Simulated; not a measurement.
All numbers below come from DFT PBE, scalar-relativistic, plane waves, PAW. Cutoff 420 eV, Γ-centred meshes of about 0.25 Å⁻¹ or finer for metals and 0.3 Å⁻¹ for insulators (2π included), Gaussian smearing. No spin polarisation.

A search over trial structures of Rb₃Sr₂P₃ gave this relaxed cell.

```
CELL_PARAMETERS angstrom
2.58268 1.49111 12.39243
-2.58268 1.49111 12.39243
0.00000 -2.98222 12.39243
ATOMIC_POSITIONS crystal
Rb 0.76922 0.76922 0.76922
Rb 0.24077 0.24077 0.24077
Rb 0.36372 0.36372 0.36372
Sr 0.95962 0.95962 0.95962
Sr 0.50701 0.50701 0.50701
P 0.87236 0.87236 0.87236
P 0.13964 0.13964 0.13964
P 0.64766 0.64766 0.64766
```

Wave vectors count in units of this cell's reciprocal vectors.

Question: Is this structure dynamically stable?

Answer: No. The phonons at Γ go imaginary, to 35i cm⁻¹ at q = (0.00, 0.00, 0.00). (Phonon run: 6×6×6 k mesh, Gaussian smearing of 0.10 eV.) With atoms moved at random and symmetry off, it falls by 181 meV/atom into Cm (No. 8). Conventional cell: a = 10.553 Å, b = 5.214 Å, c = 9.921 Å, β = 101.8°. Around Rb on its first site lie 2 P at 3.30 Å, 1 Sr at 3.50 Å, 3 P at 3.56–3.61 Å and 3 Rb at 3.58–3.64 Å; Rb on its second site has 6 P at 3.40–3.66 Å, 2 Sr at 3.42 Å, 4 Sr at 3.63–3.79 Å, 1 Rb at 4.17 Å and 1 P at 4.32 Å; Sr on its first site has 3 P at 2.94–3.11 Å, 1 P at 3.62 Å, 3 Rb at 3.64–3.79 Å and 3 Rb at 4.01–4.15 Å; P on its first site has 1 P at 2.30 Å, 3 Sr at 2.94–3.05 Å, 3 Rb at 3.30–3.40 Å, 1 Rb at 3.62 Å and 1 Sr at 3.70 Å; 4 more sites not described.

```yaml
crystal:
  lattice:
    - [5.27658, -2.60691, 0.00000]
    - [5.27658, 2.60691, 0.00000]
    - [-2.02522, 0.00000, 9.71202]
  atoms:
    - { symbol: Rb, position: [0.70478, 0.70478, 0.28938] }
    - { symbol: Rb, position: [0.26394, 0.26394, 0.70400] }
    - { symbol: Rb, position: [0.36707, 0.36707, 0.13318] }
    - { symbol: Sr, position: [0.99836, 0.99836, 0.88673] }
    - { symbol: Sr, position: [0.56421, 0.56421, 0.57935] }
    - { symbol: P, position: [0.91612, 0.91612, 0.58498] }
    - { symbol: P, position: [0.02164, 0.02164, 0.40360] }
    - { symbol: P, position: [0.66312, 0.66312, 0.91878] }
```

Phonons of metals hang on the k mesh and the smearing.

Wall-clock times, where recorded: PBE cell relaxation (2 runs, 8 atoms), 75 to 94 s each on 1 to 4 threads; PBE phonon run, 25 min on 3 threads. They ran on Arm Neoverse V1. Launch command of the longest: `dft run input.yaml --threads 3 --pin off --max-ram 7680MiB --backend cpu --events-out ev --progress --plain --runs-dir out`. The times give a sense of scale, and aren't a controlled comparison. The hosts were shared, so the times are rough. The program was a development build.
